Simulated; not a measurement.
Ba2SeS as one 4-atom ordering (P4/mmm) on the rocksalt lattice, relaxed with r2SCAN: 4 runs, each a calculation of independent-particle optics. The symmetry is P4/mmm (No. 123, tetragonal); a = 4.624 Å, c = 6.541 Å in the conventional setting, 34.97 Å³ an atom. S has 6 Ba at 3.27 Å; Ba has 4 Se at 3.27 Å and 2 S at 3.27 Å; Se has 6 Ba at 3.27 Å; Ba has 4 S at 3.27 Å and 2 Se at 3.27 Å. These are computed values for a spin-unpolarised cell that may be hypothetical; none is a measurement.

```
CELL_PARAMETERS angstrom
4.62449 0.00000 0.00000
0.00000 4.62449 0.00000
0.00000 0.00000 6.54121
ATOMIC_POSITIONS crystal
S 0.00000 0.00000 0.00000
Ba 0.00000 0.00000 0.50000
Se 0.50000 0.50000 0.50000
Ba 0.50000 0.50000 0.00000
```

On meshes this coarse, single peaks can be features of the mesh. No local fields, no excitons; the zone sum runs over the cells of the mesh, and ε∞ includes the bands left out of the spectrum. Up to four peaks are listed, those above 15 % of the tallest and inside the complete range; the four can differ from row to row. Rows marked drawn have settings drawn at random (some not listed).

```tsv
functional	k mesh	broadening (eV)	scissors (eV)	range (eV)	settings	direct gap on the mesh before scissors (eV)	ε∞ xx	ε∞ yy	ε∞ zz	complete up to (eV)	tallest peaks of mean ε₂ (eV)
PBE	4×4×4	0.1	0.00	0–14	chosen	2.10	5.44	5.44	5.43	14.0	3.90 5.60 6.35 7.20
r2SCAN	4×4×4	0.1	0.00	0–14	chosen	2.46	4.83	4.83	4.82	14.0	6.15 6.40 6.90 7.80
LDA	4×4×4	0.03	1.50	0.5–20	drawn	1.93	4.71	4.71	4.71	20.0	5.20 7.00 7.80 8.60
```

Problem. Estimate from these rows what the further settings give.
```json
{"functional": "PBE", "k mesh": "4×4×4", "broadening (eV)": "0.1", "scissors (eV)": "0.84 (to HSE06)", "range (eV)": "0–14", "settings": "chosen"}
```

Solution.
```json
{"functional": "PBE", "k mesh": "4×4×4", "broadening (eV)": "0.1", "scissors (eV)": "0.84 (to HSE06)", "range (eV)": "0–14", "settings": "chosen", "direct gap on the mesh before scissors (eV)": "2.10", "ε∞ xx": "4.86", "ε∞ yy": "4.86", "ε∞ zz": "4.85", "complete up to (eV)": "14.0", "tallest peaks of mean ε₂ (eV)": "4.70 6.45 7.20 8.00"}
```

The runs are scalar-relativistic, without spin-orbit coupling.

Cost: 4 timed runs behind this (inputs of 4 atoms) needed 22 to 38 s of wall time each, on 4 threads of Arm Neoverse V2. Launch command: `dft run input.yaml --threads 4 --pin off --max-ram 3686MiB --backend cpu --events-out ev --progress --plain --runs-dir out`. The hosts were shared, so the times are rough. The program was a development build.
